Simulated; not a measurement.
MgZnTe₂, ordered on the rocksalt lattice (R-3m) with 4 atoms a cell, relaxed with r2SCAN: 3 runs in a plane-wave code, each a construction of maximally localised Wannier functions. The symmetry is R-3m (No. 166, trigonal); a = 4.131 Å, c = 20.336 Å in the conventional setting, 25.04 Å³ an atom. Mg is surrounded by 6 Te at 2.97 Å; Zn is surrounded by 6 Te at 2.89 Å; Te is surrounded by 3 Zn at 2.89 Å and 3 Mg at 2.97 Å. No spin polarisation and no zero-point or thermal motion; the cell was built from a prototype and may be hypothetical.

```
Mg Zn Te
1.0
     2.06550    1.19252    6.77858
    -2.06550    1.19252    6.77858
     0.00000   -2.38503    6.77858
Mg Zn Te
1 1 2
Direct
  0.00000 0.00000 0.00000
  0.50000 0.50000 0.50000
  0.24654 0.24654 0.24654
  0.75346 0.75346 0.75346
```

Windows count from the Fermi level (the cell has no gap); a dash means that no such window was set (without an outer window there is no disentanglement). Rows marked drawn have settings drawn at random (some not listed).

| functional | SCF mesh | trial orbitals | functions | mesh | window (eV) | frozen (eV) | settings | Ω total (Å²) | Ω invariant (Å²) | largest spread (Å²) | least projectability | interpolation miss of the model's filled bands (eV, to the nearest computed level) |
| --- | --- | --- | --- | --- | --- | --- | --- | --- | --- | --- | --- | --- |
| PBE | 6×6×6 | Zn d | 5 | 6×6×6 | – | – | chosen | 3.24 | 3.23 | 0.92 | 0.90 | 0.002 |
| PBE | 6×6×6 | Zn d | 5 | 6×6×6 | -16.6 to +7.8 | – | drawn | 1.56 | 1.56 | 0.31 | 1.00 | 0.033 |

Problem. Estimate from these rows what the further settings give.
```
functional  SCF mesh  trial orbitals  functions   mesh    window (eV)  frozen (eV)  settings
       PBE     6×6×6            Zn d          5  6×6×6  -25.4 to +8.3            –     drawn
```

Solution.
```csv
functional,SCF mesh,trial orbitals,functions,mesh,window (eV),frozen (eV),settings,Ω total (Å²),Ω invariant (Å²),largest spread (Å²),least projectability,"interpolation miss of the model's filled bands (eV, to the nearest computed level)"
PBE,6×6×6,Zn d,5,6×6×6,-25.4 to +8.3,–,drawn,1.55,1.55,0.31,1.00,0.037
```

No spin-orbit coupling is included; it can move band edges with weight on the heavy atoms by tenths of an eV.

Cost: 3 timed runs behind this (inputs of 4 atoms) took 9.4 to 28 s of wall time each, on 4 threads of Arm Neoverse N1. Launch command: `dft run input.yaml --threads 4 --pin off --max-ram 3686MiB --backend cpu --events-out ev --progress --plain --runs-dir out`. The hosts were shared, and the program was a development build.
